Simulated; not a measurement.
**Ca started on a B site and Ca started on a B site, 4.77 Å apart at the start in zincblende BAs, 64 atoms, charge 0**

Computed with an electronic-structure code, DFT, PBEsol, PAW, plane waves.

Input:

```yaml
crystal:
  lattice:
    - [9.535764, 0.000000, 0.000000]
    - [0.000000, 9.535764, 0.000000]
    - [0.000000, 0.000000, 9.535764]
  atoms:
    - { symbol: B, position: [0.999779, 0.002498, 0.995017] }
    - { symbol: B, position: [0.002114, 0.998615, 0.500542] }
    - { symbol: B, position: [0.999399, 0.496358, 0.999081] }
    - { symbol: B, position: [0.498638, 0.996547, 0.004827] }
    - { symbol: B, position: [0.498519, 0.998774, 0.499516] }
    - { symbol: B, position: [0.500015, 0.496183, 0.998782] }
    - { symbol: B, position: [0.251218, 0.250537, 0.007767] }
    - { symbol: B, position: [0.249592, 0.250104, 0.498654] }
    - { symbol: B, position: [0.249269, 0.751142, 0.002490] }
    - { symbol: B, position: [0.252473, 0.749174, 0.495236] }
    - { symbol: B, position: [0.749536, 0.248848, 0.000380] }
    - { symbol: B, position: [0.751805, 0.250084, 0.496632] }
    - { symbol: B, position: [0.747756, 0.750477, 0.000232] }
    - { symbol: B, position: [0.754472, 0.747231, 0.502442] }
    - { symbol: B, position: [0.253997, 0.999659, 0.246933] }
    - { symbol: B, position: [0.247125, 0.000236, 0.750739] }
    - { symbol: B, position: [0.249569, 0.499311, 0.252014] }
    - { symbol: B, position: [0.251247, 0.500544, 0.745136] }
    - { symbol: B, position: [0.749144, 0.002392, 0.246001] }
    - { symbol: B, position: [0.752589, 0.997158, 0.747452] }
    - { symbol: B, position: [0.749172, 0.500483, 0.244837] }
    - { symbol: B, position: [0.750973, 0.495510, 0.749705] }
    - { symbol: B, position: [0.998821, 0.249271, 0.250669] }
    - { symbol: B, position: [0.998716, 0.250504, 0.748569] }
    - { symbol: B, position: [0.002209, 0.749595, 0.251551] }
    - { symbol: B, position: [0.000226, 0.749950, 0.747744] }
    - { symbol: B, position: [0.502418, 0.247586, 0.250070] }
    - { symbol: B, position: [0.495393, 0.246703, 0.754015] }
    - { symbol: B, position: [0.501235, 0.747618, 0.250455] }
    - { symbol: B, position: [0.499936, 0.750829, 0.748316] }
    - { symbol: Ca, position: [0.000132, 0.500923, 0.503372] }
    - { symbol: Ca, position: [0.500564, 0.499214, 0.502105] }
    - { symbol: As, position: [0.124370, 0.124876, 0.127530] }
    - { symbol: As, position: [0.122910, 0.127003, 0.629328] }
    - { symbol: As, position: [0.123359, 0.627304, 0.126661] }
    - { symbol: As, position: [0.125478, 0.624981, 0.623811] }
    - { symbol: As, position: [0.623578, 0.128753, 0.124297] }
    - { symbol: As, position: [0.625165, 0.124420, 0.625220] }
    - { symbol: As, position: [0.624843, 0.626290, 0.123212] }
    - { symbol: As, position: [0.625261, 0.627733, 0.623007] }
    - { symbol: As, position: [0.375328, 0.374196, 0.124194] }
    - { symbol: As, position: [0.374514, 0.375717, 0.623614] }
    - { symbol: As, position: [0.373313, 0.876682, 0.123693] }
    - { symbol: As, position: [0.377558, 0.875725, 0.627299] }
    - { symbol: As, position: [0.872822, 0.377142, 0.123455] }
    - { symbol: As, position: [0.878259, 0.375622, 0.623495] }
    - { symbol: As, position: [0.873949, 0.874652, 0.124870] }
    - { symbol: As, position: [0.876365, 0.878822, 0.623754] }
    - { symbol: As, position: [0.375826, 0.126197, 0.371598] }
    - { symbol: As, position: [0.375961, 0.123107, 0.876466] }
    - { symbol: As, position: [0.374937, 0.627371, 0.375044] }
    - { symbol: As, position: [0.376416, 0.624813, 0.879134] }
    - { symbol: As, position: [0.877454, 0.126189, 0.375307] }
    - { symbol: As, position: [0.877545, 0.126056, 0.872877] }
    - { symbol: As, position: [0.873057, 0.627390, 0.374157] }
    - { symbol: As, position: [0.875746, 0.624009, 0.873226] }
    - { symbol: As, position: [0.121458, 0.373846, 0.371229] }
    - { symbol: As, position: [0.124943, 0.377094, 0.877556] }
    - { symbol: As, position: [0.126120, 0.874641, 0.376411] }
    - { symbol: As, position: [0.122674, 0.875336, 0.878210] }
    - { symbol: As, position: [0.625022, 0.372392, 0.379004] }
    - { symbol: As, position: [0.624650, 0.374289, 0.873862] }
    - { symbol: As, position: [0.626280, 0.876881, 0.377036] }
    - { symbol: As, position: [0.625262, 0.876674, 0.875536] }
  symmetry: { detect: false }
kpoints:
  mp_grid: { grid: [1, 1, 1], shift: [0.25, 0.25, 0.25] }
hamiltonian:
  xc: pbesol
scf:
  occupations: { method: fermi_dirac, width: 0.01 }
relax:
  f_tol: 0.03
  max_steps: 80
  escape_saddle: false
  adjacent_minimum: "off"
output:
  forces: true
  eigenvalues: true
  populations: true
```

Launch command:

```sh
dft run in.yaml --threads 8 --pin off --max-ram 15200MiB --runs-dir r --events-out ev --progress --plain
```

Output (machine lines and repeated set-up lines are left out; […] marks rows cut from tables):

```
Pseudopotentials: kind: paw
Functional definition: PBEsol
  exchange = pbesol_x
  correlation = pbesol_c
Crystal: 64 atoms, lattice volume = 867.095 Å³
Basis set: ecut = 420 eV, 16879 PW (Γ), exchange–correlation on 128×128×128 points (8 copies of the dense FFT grid, shifted against one another)
Bands: 359, of which v1, the nominal top of the filled ones, is band 295 counted from 1 (294 counted from 0)
Symmetry: 1 space group operations
k-points: 1
Non-local potential: B, projectors of the file, l = 0: 2, l = 1: 2, l = 2: 1
Non-local potential: Ca, projectors of the file, l = 0: 3, l = 1: 2, l = 2: 2
Non-local potential: As, projectors of the file, l = 0: 2, l = 1: 2, l = 2: 3, l = 3: 1
[…]
Initial density: superposition of atomic densities (neutral atoms: chi_scale 0, normalization atom), corrected by the library's trained network
Initial wavefunctions: pseudopotential atomic-orbital guess
Functional: x = pbesol(κ = 0.804, μ = 0.12345679012345678), c = pbesol(β = 0.046)
SCF iter   1: F=—  HF=-162159.370400 eV  |F-HF|=—  |Δ(HF+E_count)|=         —  Δρ=7.93e-3  dr2=1.10e0  ethr=1.77e-3  ⟨swp⟩=6.0  Hψ=1346  notcnv=0  defer=1
[…]
SCF iter   2: F=—  HF=-162159.203926 eV  |F-HF|=—  |Δ(HF+E_count)|=   1.66e-1  Δρ=4.55e-3  dr2=4.01e-1  ethr=1.86e-4  ⟨swp⟩=3.0  Hψ=432  notcnv=0  defer=54
[…]
SCF 1 converged in 8 iterations: F = -162159.147931 eV  dr2 = 1.03e-5
[…]
relax step   1: F+E_penalty+E_count = -162159.14793089 eV  Δ(F+E_penalty+E_count) = +0.000e0 eV  max|allowed force component| = 7.334e0 eV/Å  Δτ_max = 0.0000 Å  (8 SCF iters, dr2 threshold 2.25e-5 eV, accepted)
Initial density: handed on by an earlier stage of this run
Initial wavefunctions: those handed on with the density
[…]
[…]
SCF 2 converged in 7 iterations: F = -162170.840729 eV  dr2 = 1.33e-5
[…]
relax step   2: F+E_penalty+E_count = -162170.84072933 eV  Δ(F+E_penalty+E_count) = -1.169e1 eV  max|allowed force component| = 3.546e0 eV/Å  Δτ_max = 0.1949 Å  (7 SCF iters, dr2 threshold 1.00e-4 eV, accepted)
[…]
relax step   3: F+E_penalty+E_count = -162175.82698281 eV  Δ(F+E_penalty+E_count) = -4.986e0 eV  max|allowed force component| = 1.360e0 eV/Å  Δτ_max = 0.1948 Å  (6 SCF iters, dr2 threshold 1.00e-4 eV, accepted)
[…]
relax step   4: F+E_penalty+E_count = -162177.18975149 eV  Δ(F+E_penalty+E_count) = -1.363e0 eV  max|allowed force component| = 6.465e-1 eV/Å  Δτ_max = 0.1948 Å  (6 SCF iters, dr2 threshold 1.00e-4 eV, accepted)
[…]
relax step   5: F+E_penalty+E_count = -162177.71690094 eV  Δ(F+E_penalty+E_count) = -5.271e-1 eV  max|allowed force component| = 5.660e-1 eV/Å  Δτ_max = 0.1982 Å  (9 SCF iters, dr2 threshold 6.15e-5 eV, accepted)
[…]
relax step   6: F+E_penalty+E_count = -162178.20036391 eV  Δ(F+E_penalty+E_count) = -4.835e-1 eV  max|allowed force component| = 4.513e-1 eV/Å  Δτ_max = 0.1958 Å  (9 SCF iters, dr2 threshold 7.24e-5 eV, accepted)
[…]
relax step   7: F+E_penalty+E_count = -162178.52742354 eV  Δ(F+E_penalty+E_count) = -3.271e-1 eV  max|allowed force component| = 3.280e-1 eV/Å  Δτ_max = 0.1945 Å  (8 SCF iters, dr2 threshold 1.00e-4 eV, accepted)
[…]
relax step   8: F+E_penalty+E_count = -162178.62896064 eV  Δ(F+E_penalty+E_count) = -1.015e-1 eV  max|allowed force component| = 4.711e-1 eV/Å  Δτ_max = 0.1969 Å  (6 SCF iters, dr2 threshold 5.68e-5 eV, accepted)
[…]
relax step   9: F+E_penalty+E_count = -162178.75087055 eV  Δ(F+E_penalty+E_count) = -1.219e-1 eV  max|allowed force component| = 3.806e-1 eV/Å  Δτ_max = 0.0996 Å  (6 SCF iters, dr2 threshold 1.00e-4 eV, accepted)
[…]
relax step  10: F+E_penalty+E_count = -162178.90673901 eV  Δ(F+E_penalty+E_count) = -1.559e-1 eV  max|allowed force component| = 3.172e-1 eV/Å  Δτ_max = 0.2000 Å  (6 SCF iters, dr2 threshold 9.46e-5 eV, accepted)
[…]
relax step  11: F+E_penalty+E_count = -162179.00688855 eV  Δ(F+E_penalty+E_count) = -1.001e-1 eV  max|allowed force component| = 2.122e-1 eV/Å  Δτ_max = 0.1955 Å  (6 SCF iters, dr2 threshold 6.57e-5 eV, accepted)
[…]
relax step  12: F+E_penalty+E_count = -162178.96971095 eV  Δ(F+E_penalty+E_count) = +3.718e-2 eV  max|allowed force component| = 4.417e-1 eV/Å  Δτ_max = 0.2000 Å  (6 SCF iters, dr2 threshold 2.02e-5 eV, rejected (line search))
[…]
SCF 13 converged in 7 iterations: F = -162179.035929 eV  dr2 = 4.38e-8
  greatest PAW one-centre occupation: 0.999 electrons in one spin orbital (limit 2), on the As atom at site 54 (counted from 0), in its partial waves of l = 2
relax step  13: F+E_penalty+E_count = -162179.03592879 eV  Δ(F+E_penalty+E_count) = -2.904e-2 eV  max|allowed force component| = 5.343e-2 eV/Å  Δτ_max = 0.0982 Å  (7 SCF iters, accepted)
[…]
SCF 14 converged in 6 iterations: F = -162179.037610 eV  dr2 = 3.32e-8
relax step  14: F+E_penalty+E_count = -162179.03761024 eV  Δ(F+E_penalty+E_count) = -1.681e-3 eV  max|allowed force component| = 4.372e-2 eV/Å  Δτ_max = 0.0218 Å  (6 SCF iters, accepted)
[…]
preconditioner: auto → Resta (q_TF=auto, 2.559 Å⁻¹)  ε∞=4.8  [insulator: Δε(μ)=0.171 eV  Ē_g=10.264 eV  σ=0.010 eV  W_gap=1.00  n_scr=250 (ndim 8)  ℏωp=20.1 eV  f_vac=0.000  D(μ)=0.08/eV (n_scr^D=0)  ε∞_Penn≈4.8]
[…]
SCF iter   5: F=—  HF=-162179.038572 eV  |F-HF|=—  |Δ(HF+E_count)|=   1.06e-6  Δρ=6.82e-6  dr2=2.91e-7  ethr=4.62e-10  ⟨swp⟩=2.0  Hψ=596  notcnv=0  defer=57
SCF iter   6: F=-162179.038572 eV  HF=-162179.038572 eV  |F-HF|=3.46e-9  |Δ(HF+E_count)|=   1.11e-7  Δρ=1.69e-6  dr2=2.57e-8  ethr=1.69e-11  ⟨swp⟩=11.0  Hψ=1646  notcnv=0
SCF 15 converged in 6 iterations: F = -162179.038572 eV  dr2 = 2.57e-8
relax step  15: F+E_penalty+E_count = -162179.03857235 eV  Δ(F+E_penalty+E_count) = -9.621e-4 eV  max|allowed force component| = 2.669e-2 eV/Å  Δτ_max = 0.0206 Å  (6 SCF iters, accepted)
SCF converged after 6 iterations
Free energy (F): -162179.038572 eV
Harris-Foulkes:  -162179.038572 eV  (|F-HF|=3.46e-9)
Internal energy: -162179.038501 eV  (E = F + TS)
E sigma→0 (E₀):  -162179.038537 eV
Entropy (-TS):   -0.000072 eV (-0.001 meV/atom)
Fermi energy:    11.865349 eV
--- Per-component energies (eV) ---
  E_band       = -6704.306345
  E_kinetic    = 5379.611947
  E_local      = -54814.072588  (includes V_loc(G=0)·N_el)
  E_nonlocal   = -20867.606616
  E_hartree    = 30270.130019
  E_xc         = -3774.650430
  E_vxc        = -4056.445642  (∫ρ·V_xc dr)
  E_paw        = -61357.447421  (= ΣΔE_a)
  E_vpaw       = 7113.946147  (= ΣTr[D̂ρ^β])
  E_aug_tail   = 0.000189  (compensation charges beyond the density's cutoff)
  E_ewald      = -57046.608235
  E_core_change = 31.604635  (= ΣΔE_core)
  E_smearing   = -0.000072  (= −TS)
  E_closure    = 0.000000  (closes the sum)
  Σ components = -162179.038572   (vs F -162179.038572, Δ=0.00e0)
--- Forces (eV/Å), atoms counted from 1 ---
  atom   1  B      0.00066472     0.00182710    -0.00344342
  atom   2  B      0.00201653     0.00004975     0.00240373
  atom   3  B      0.00248405     0.00376232    -0.00112198
  atom   4  B      0.00355537     0.00202048    -0.00240177
  atom   5  B      0.00346790    -0.00378005    -0.00752484
  atom   6  B      0.00377340    -0.00332331    -0.00159278
  atom   7  B     -0.00006262    -0.00002366     0.00006810
  atom   8  B     -0.00035084    -0.00102544    -0.00001291
  atom   9  B     -0.00024730    -0.00291434     0.00189133
  atom  10  B     -0.00025561     0.00195335    -0.00609913
  atom  11  B     -0.00196397     0.00090447    -0.00026259
  atom  12  B      0.00213511     0.00240061     0.00391593
  atom  13  B     -0.00512005     0.00129050     0.00547104
  atom  14  B     -0.01366788     0.00845075    -0.01915867
  atom  15  B      0.00174494    -0.00221439     0.00149322
  atom  16  B     -0.00237200    -0.00027334     0.00131694
  atom  17  B     -0.00243869    -0.00124470    -0.00652521
  atom  18  B      0.00432847    -0.00087533    -0.00446445
  atom  19  B     -0.00294313    -0.00416186    -0.00398070
  atom  20  B     -0.00135646     0.00254170     0.00130976
  atom  21  B     -0.00207697     0.02169643    -0.01172812
  atom  22  B     -0.00345631    -0.00741345     0.00027604
  atom  23  B      0.00250209    -0.00063954    -0.00361360
  atom  24  B      0.00083720     0.00063038    -0.00063856
  atom  25  B     -0.01505024     0.00633797    -0.00591021
  atom  26  B     -0.00400847     0.00573320     0.00534636
  atom  27  B     -0.00182649     0.00456340    -0.00054796
  atom  28  B     -0.00233778    -0.00154105     0.00661130
  atom  29  B      0.00647837     0.00045662     0.00086763
  atom  30  B      0.00509932     0.00109797     0.00241811
  atom  31  Ca     0.02555630    -0.02669506    -0.00666504
  atom  32  Ca     0.01627664    -0.00673869     0.00364602
  atom  33  As     0.00133849     0.00214529     0.00399556
  atom  34  As    -0.00308400     0.00076154     0.00153084
  atom  35  As    -0.00541665    -0.00021264     0.00330879
  atom  36  As    -0.00156454     0.00091222     0.00282114
  atom  37  As    -0.00122470     0.00188532    -0.00001770
  atom  38  As     0.00611887     0.00657279    -0.00023043
  atom  39  As     0.01174718    -0.00380403     0.01163312
  atom  40  As    -0.01570997    -0.00244257    -0.00340753
  atom  41  As    -0.00685715     0.00466499     0.00443503
  atom  42  As     0.00855232    -0.00176156     0.00205861
  atom  43  As    -0.00163089    -0.00477724     0.00382430
  atom  44  As    -0.00204933    -0.00016585    -0.00164972
  atom  45  As    -0.00275867    -0.00388208    -0.00015348
  atom  46  As    -0.00128039     0.00012054     0.00435856
  atom  47  As     0.00062549    -0.00705849     0.00373530
  atom  48  As     0.00521506    -0.00075015    -0.00187164
  atom  49  As    -0.00540147     0.00324247     0.00806625
  atom  50  As     0.00054771     0.00509818    -0.00416924
  atom  51  As    -0.00305103     0.01124772    -0.00826889
  atom  52  As     0.00115837     0.00002344     0.00111775
  atom  53  As    -0.00059274    -0.00482897     0.00141567
  atom  54  As     0.00149549     0.00339549    -0.00023672
  atom  55  As     0.01974297    -0.00204056     0.01275190
  atom  56  As     0.00308346    -0.00237845     0.00306698
  atom  57  As    -0.02053622    -0.00281992    -0.00449460
  atom  58  As    -0.00541523    -0.00251190     0.00512585
  atom  59  As     0.00221822     0.00152727     0.00342495
  atom  60  As     0.00203789    -0.00199380     0.00022979
  atom  61  As    -0.00229834    -0.00025486    -0.00085793
  atom  62  As    -0.00694698     0.00245430    -0.00308670
  atom  63  As    -0.00360115    -0.00550577     0.00272646
  atom  64  As     0.00408928     0.00017286    -0.00251263
  max |Σ_I F_I| component: 1.12e-4 eV/Å
--- Band table (eV) ---
  k-point 0: bands = ["-28.2232", "-27.6854", "-24.6678", "-24.6502", "-24.6426", "-24.6376", "-24.6267", "-24.6148", "-24.5983", "-24.5877", "-24.5766", "-24.5659", "-24.5579", "-24.5400", "-24.5264", "-24.5221", "-24.5155", "-24.5055", "-24.5031", "-24.4941", "-24.4896", "-24.4883", "-24.4875", "-24.4851", "-24.4843", "-24.4789", "-24.4763", "-24.4739", "-24.4686", "-24.4669", "-24.4600", "-24.4 …
--- Relaxed structure (15 steps of the walk, 14 accepted, 0 SCFs on fresh bases) ---
  F+E_penalty+E_count = -162179.03857235 eV   max|allowed force component| = 2.669e-2 eV/Å
  atoms:
    - { symbol: B, position: [1.0083507012366808, -7.544024659374722e-5, 0.9976607991906226] }
    - { symbol: B, position: [-0.0013050345266369724, 0.999926258325589, 0.5026401356369877] }
    - { symbol: B, position: [0.9993860863649571, 0.5006342836157989, 1.0024039402401315] }
    - { symbol: B, position: [0.5105651141029527, 0.9998989018600245, 0.0020750656352326313] }
    - { symbol: B, position: [0.5007999201371591, 1.0014092408605646, 0.5045318344620642] }
    - { symbol: B, position: [0.4989260339759327, 0.4996955449637559, 0.9950791328580664] }
    - { symbol: B, position: [0.2546477868081605, 0.250780174475877, 0.003990889168659061] }
    - { symbol: B, position: [0.26012055695061753, 0.23622889759584087, 0.5040591055636964] }
    - { symbol: B, position: [0.2531487592237393, 0.747807446609134, -0.0025239472272722773] }
    - { symbol: B, position: [0.2489873666162577, 0.7550844631232368, 0.49958895239576423] }
    - { symbol: B, position: [0.7566919207194059, 0.24878597815637044, 0.005565940407250042] }
    - { symbol: B, position: [0.7522839071388038, 0.25093021600660415, 0.506517565090364] }
    - { symbol: B, position: [0.7566511804490698, 0.7517562934449671, -0.0024499966846833264] }
    - { symbol: B, position: [0.7493851301279127, 0.7558810410745975, 0.5104084777247491] }
    - { symbol: B, position: [0.2525060354596526, 1.0017626791485819, 0.25203126936194026] }
    - { symbol: B, position: [0.25414875255206515, -0.004897314464789246, 0.7501929152976309] }
    - { symbol: B, position: [0.2626029469277772, 0.5006493943710336, 0.2400850685389391] }
    - { symbol: B, position: [0.24412293630740964, 0.4973757836039784, 0.7536080017560649] }
    - { symbol: B, position: [0.7586305435004574, 0.0036593258467298526, 0.2533659728063602] }
    - { symbol: B, position: [0.7555132675712732, 0.9977951257116063, 0.7518966319244602] }
    - { symbol: B, position: [0.7409728102929227, 0.4997853970190583, 0.24159760848096878] }
    - { symbol: B, position: [0.7516501937407015, 0.5001104629217852, 0.762084657688532] }
    - { symbol: B, position: [1.0129314839911103, 0.2508918968372509, 0.2526580460754981] }
    - { symbol: B, position: [1.005002960643832, 0.24111619670964402, 0.7604322136668957] }
    - { symbol: B, position: [0.007244987359057746, 0.7552629646953682, 0.24448195110236196] }
    - { symbol: B, position: [0.008967988640803585, 0.7464068313128067, 0.7481740518517365] }
    - { symbol: B, position: [0.508898175858524, 0.24830791736160654, 0.25052174460142695] }
    - { symbol: B, position: [0.5177544046428385, 0.24086531176561882, 0.7632259650340372] }
    - { symbol: B, position: [0.5177384336187073, 0.7630512534134017, 0.2411956019828426] }
    - { symbol: B, position: [0.506350839343452, 0.7480955860526148, 0.7501098467004668] }
    - { symbol: Ca, position: [-0.0715551449816704, 0.47436690386498337, 0.4305048327083575] }
    - { symbol: Ca, position: [0.40349492586693864, 0.508907112104315, 0.5117796938421114] }
    - { symbol: As, position: [0.12918569468761715, 0.12478970234268495, 0.1254561144310013] }
    - { symbol: As, position: [0.12469795305863325, 0.1186263154988911, 0.6270884107742564] }
    - { symbol: As, position: [0.12621313872902526, 0.6230238990020007, 0.122505689805925] }
    - { symbol: As, position: [0.11875568100932704, 0.6151516657427377, 0.6129612804828258] }
    - { symbol: As, position: [0.6317606102005876, 0.12461283665158865, 0.1285295893842889] }
    - { symbol: As, position: [0.6311085805644696, 0.1217816547283958, 0.6263069008809033] }
    - { symbol: As, position: [0.624377002024674, 0.625362649521554, 0.11416844245317538] }
    - { symbol: As, position: [0.6344311960793407, 0.6222292561567079, 0.6301258042637086] }
    - { symbol: As, position: [0.38606498901437214, 0.3750854159232759, 0.12288779962036406] }
    - { symbol: As, position: [0.34781640656429474, 0.3227411559184043, 0.6792581601203997] }
    - { symbol: As, position: [0.3764821493237531, 0.881246424849835, 0.11945523664176852] }
    - { symbol: As, position: [0.38027325485637764, 0.8732467828010773, 0.624590453553252] }
    - { symbol: As, position: [0.880599489733725, 0.3768488617179104, 0.12922269705506584] }
    - { symbol: As, position: [0.8686774168408704, 0.3602208222669383, 0.656666203447445] }
    - { symbol: As, position: [0.8829849563243953, 0.8814693071884524, 0.12022779968508951] }
    - { symbol: As, position: [0.8807791542666343, 0.8731866624329161, 0.6284357587780572] }
    - { symbol: As, position: [0.3842966216498067, 0.1216583246320529, 0.37647379833570394] }
    - { symbol: As, position: [0.3779286613921188, 0.11791199969214637, 0.8827771398817822] }
    - { symbol: As, position: [0.35086242577973986, 0.677064942034941, 0.32552723007355366] }
    - { symbol: As, position: [0.37646499630674857, 0.6224763906289502, 0.8710764883156882] }
    - { symbol: As, position: [0.8813311676542803, 0.1306499569184296, 0.38021946908670323] }
    - { symbol: As, position: [0.8799512748375786, 0.12053622037731399, 0.8807082495230081] }
    - { symbol: As, position: [0.8214625170935893, 0.6869410776962651, 0.32149949798046057] }
    - { symbol: As, position: [0.8813035723389885, 0.6259128857587234, 0.8758781164598228] }
    - { symbol: As, position: [0.15969663744237392, 0.36522017643239846, 0.36943209728051574] }
    - { symbol: As, position: [0.12283502463813017, 0.37373560659849364, 0.8832816529020461] }
    - { symbol: As, position: [0.12214106978053545, 0.8804099012905547, 0.3765805809946456] }
    - { symbol: As, position: [0.12862389578153097, 0.8724168970951875, 0.8739111084760667] }
    - { symbol: As, position: [0.6232813251472705, 0.3781640772776021, 0.3803671202570656] }
    - { symbol: As, position: [0.6308025897413096, 0.3767574398775648, 0.884436646184711] }
    - { symbol: As, position: [0.6288743202371542, 0.8845451186218017, 0.38306103507306366] }
    - { symbol: As, position: [0.6287942562398804, 0.8739804441828405, 0.8747634599153735] }
--- Löwdin populations: 64 sites ---
  site symbol       q [e]
     0      B      3.6572
     1      B      3.6208
[…]
    62     As     14.3315
    63     As     14.3668
  spilling = 0.003512 (of n_electrons = 590.000000)
```

Absolute energies hang on the potentials; compare differences alone.

One k point and one spin start were run, so the state needn't be the lowest, and an added charge can sit in a band of the host.

Time: 3.3 min of wall time on 8 threads of a Neoverse-V1 processor, on a host shared with other runs; peak host memory 1.9 GiB.
